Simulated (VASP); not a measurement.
Here is a VASP 6.6.1 calculation.

Contents of INCAR:

```
SYSTEM = TiO
  PREC = Accurate
  ENCUT = 520
  EDIFF = 1E-6
  ISMEAR = 0
  SIGMA = 0.05
  LREAL = .FALSE.
  LASPH = .TRUE.
  NELM = 80
  ALGO = Fast
  ISIF = 2
  LWAVE = .FALSE.
  LCHARG = .FALSE.
  ISPIN = 2
  MAGMOM = 1 -1 0 0
  LORBIT = 11
  LMAXMIX = 4
  LDAU = .TRUE.
  LDAUTYPE = 2
  LDAUL = 2 -1
  LDAUU = 4 0
  LDAUJ = 0 0
  LDAUPRINT = 1
  GGA = PS
  NBANDS = 30
```

File KPOINTS:

```
regular mesh
0
G
  7 7 7
  0 0 0
```

File POSCAR:

```
TiO
1.0
   -1.5047170800      2.6062464300      2.9370586300
    3.0094341500      0.0000000000      2.9370586300
    1.5047170700      2.6062464300      0.0000000000
Ti O
2 2
Direct
    0.0000000000      0.0000000000      0.0000000000
    0.5000000000      0.5000000000      0.5000000000
    0.0833333333      0.4166666667      0.2500000000
    0.5833333333      0.9166666667      0.7500000000
```

Potentials or basis: VASP PAW PBE potentials, release 64 (Ti_sv, O).

Command:

```sh
$ cat potpaw_PBE.64/Ti_sv/POTCAR potpaw_PBE.64/O/POTCAR > POTCAR
$ mpirun -np 1 vasp_std > vasp.out
```

Problem. What does it give for the net moment?

Solution. 0.00 μB per cell.

Problem. Estimate the band gap on the k mesh.

Solution. 0.50 eV.

Problem. What does it give for the pressure?

Solution. -18.0 GPa.

Problem. Estimate the site moments.

Solution. Ti +1.14, -1.14; O +0.00 μB.

Stress tensor (GPa, compression positive):
```
-16.77  -2.02   0.00
 -2.02 -19.10   0.00
  0.00   0.00 -18.13
```

Caveat: the PAW data sets were made with another functional, which shifts forces and pressure a little; an odd mesh through Γ misses points on the zone boundary, where band edges often lie. The state reached can hang on the start; a lower one may exist.

Timing: the PBEsol+U single point behind this (4 atoms in its input) took 4.4 min (wall time) on one MPI rank of Intel Xeon Platinum 8375C (Ice Lake). The host was shared, so the time is rough.
